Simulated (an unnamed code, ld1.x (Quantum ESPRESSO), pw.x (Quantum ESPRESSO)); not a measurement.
Equation-of-state test of one TM potential (lead (Pb))

* Element: Pb (Z = 82)
* Generator: ld1.x (Quantum ESPRESSO) 7.5
* Type: norm-conserving Troullier–Martins (Kleinman–Bylander form)
* Functional: PBEsol
* Relativity: scalar-relativistic
* Frozen core: [Xe] 4f14 5d10
* Valence charge: 4
* Reference configuration: 6s2 6p2
* Partial waves: 6p (bound): rc 1.85 bohr; 6d channel at -0.1 Ry: rc 1.95 bohr; 6s (bound): rc 1.90 bohr
* Local potential: the s channel
* Core correction: a·sin(br)/r model core, default radius (core density twice the valence density)

Crystal test: fcc Pb in pw.x 7.5, no spin, 12³ k-points, Fermi–Dirac smearing 0.01 Ry, cutoffs 70/280 Ry. The reference is all-electron LAPW (unnamed code) with the same functional, mesh and smearing; V0 and B0 come from Birch–Murnaghan fits to the pressures at five volumes. Errors are pseudo minus all-electron; Δ is the rms difference of the E(V) curves that follow from these fits, minima aligned, over ±6 % about the mean V0. Mesh and smearing are coarse, so the numbers serve the comparison and aren't converged zero-temperature values; the lattice is a test structure that the element need not adopt.

All-electron: a0 = 4.942 Å (V0 = 30.17 Å³/atom), B0 = 46.5 GPa.

How far does the potential miss the all-electron equation of state?

converged, but broken (pressure over 100 GPa off). The pressure does not cross zero within the volumes sampled, so no fit is given. The pseudo pressure rises with volume over the whole range, a mechanical instability. Note: ghost states, extra bound levels that the all-electron valence spectrum of the same l lacks: p at -2650.6 eV, d at -17.9 eV. A true bound ghost makes a file unfit for plane-wave use. A pressure error of this size marks a broken potential; the numbers have no physical meaning.

| V (Å³/atom) | P all-electron (GPa) | P pseudo (GPa) |
| --- | --- | --- |
| 28.583 | 2.86 | -996.13 |
| 29.335 | 1.40 | -968.03 |
| 30.087 | 0.13 | -940.27 |
| 30.839 | -0.97 | -917.13 |
| 31.591 | -1.92 | -897.13 |

At the middle volume, how do free energy and pressure move when the wave cutoff is lowered (ecutrho kept at four times it)?

```csv
cutoff (Ry),shift of F (meV/atom),shift of P (GPa)
32,+229731.4,-6932.07
42,+33694.3,+832.79
56,+32345.6,+861.85
```

The run at the middle volume (72 k-points, 7 iterations) took about 13 s on one core of a shared host (Neoverse-V2, 32 threads, 247 GiB, load 18).
